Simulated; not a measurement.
# Strain and the gap of GaP (zincblende)

GaP (zincblende), relaxed with r2SCAN. Space group F-43m (No. 216), cubic; conventional cell a = 5.451 Å, 20.24 Å³ an atom. Ga has 4 P at 2.36 Å; P has 4 Ga at 2.36 Å.

The axes x, y and z are those of this cell:
```
CELL_PARAMETERS angstrom
0.00000 2.72540 2.72540
2.72540 0.00000 2.72540
2.72540 2.72540 0.00000
ATOMIC_POSITIONS crystal
Ga 0.00000 0.00000 0.00000
P 0.25000 0.25000 0.25000
```

Unstrained: The PBE gap is indirect, 1.592 eV (Γ to Γ–X (0.85 of the way from Γ)), below the direct gap of 1.827 eV at Γ. The r2SCAN gap is indirect, 1.844 eV (Γ to Γ–X (0.85 of the way from Γ)), below the direct gap of 2.364 eV at Γ. With HSE06 the valence top lies at Γ and the conduction bottom at Γ–X (0.85 of the way from Γ), 2.260 eV higher; the smallest vertical gap, at Γ, is 2.799 eV. Meshes: PBE 8×8×8, r2SCAN 8×8×8, HSE06 6×6×6. Strains are changes of length per length. After each strain the atoms were relaxed again with r2SCAN within the symmetry that the strain leaves, so tilts or polar shifts that break it weren't tested; points keep the names that they have in the unstrained zone. Calculated for a static, non-magnetic cell.

Changes of the least gap in eV (an overlap counts as a negative gap):
```tsv
strain	volume change (%)	space group	PBE	r2SCAN	HSE06	energy rise, r2SCAN (meV/atom)
biaxial -0.47 % in x and y, z held	-0.9	I-4m2	-0.039	-0.040	-0.040	0.6
isotropic +3.9 % on every length	+12.2	F-43m	-0.686	-0.469	-0.483	66.3
epitaxial -3.24 % in the plane normal to [111], free normal strain +1.47 %	-5.0	R3m	-0.379	-0.391	-0.397	29.7
```

Biaxial -0.47 % in x and y, z held. HSE06: the gap goes from 2.260 to 2.220 eV (-0.040 eV); with r2SCAN the top three valence levels at Γ, degenerate before, become 2+1 from the top over 28 meV. Stress change with r2SCAN, compression positive: xx +0.98, yy +0.98, zz +0.59 GPa.

Isotropic +3.9 % on every length. HSE06: the gap goes from 2.260 to 1.777 eV (-0.483 eV); it turns from indirect (Γ → Γ–X (0.85)) to direct (Γ). Stress change with r2SCAN, compression positive: xx -7.81, yy -7.81, zz -7.81 GPa.

Epitaxial -3.24 % in the plane normal to [111], free normal strain +1.47 %. HSE06: the gap goes from 2.260 to 1.863 eV (-0.397 eV); the edges go from Γ → Γ–X (0.85) to Γ → X; with r2SCAN the top three valence levels at Γ, degenerate before, become 2+1 from the top over 469 meV. Stress change with r2SCAN, compression positive: xx +5.05, yy +5.05, zz +5.05, xy -2.53, xz -2.53, yz -2.53 GPa.

Where an edge lies off the special points, it is a point of the mesh or the k point where a search put PBE's edge or least direct gap, reused for the other functionals, whose own edges may lie a little apart.

The meshes of the hybrids are coarse, so their gaps aren't converged to the digits shown.

The splittings at Γ are without spin-orbit coupling, which regroups them where it is of like size or larger.

Wall times with 2 atoms in the input: PBE single point (4 runs), 1.1 to 2.7 s each; r2SCAN single point (4 runs), 2.3 to 5.1 s each; HSE06 single point (4 runs), 34 to 61 s each. They ran on 4 threads of Arm Neoverse N1 or Intel Xeon at 2.7 GHz. Launch command of the longest: `dft run input.yaml --threads 4 --pin off --max-ram 3686MiB --backend cpu --events-out ev --progress --plain --runs-dir out`. Each time covers all that its run computed. The hosts were shared, so the times are rough. The program was a development build.
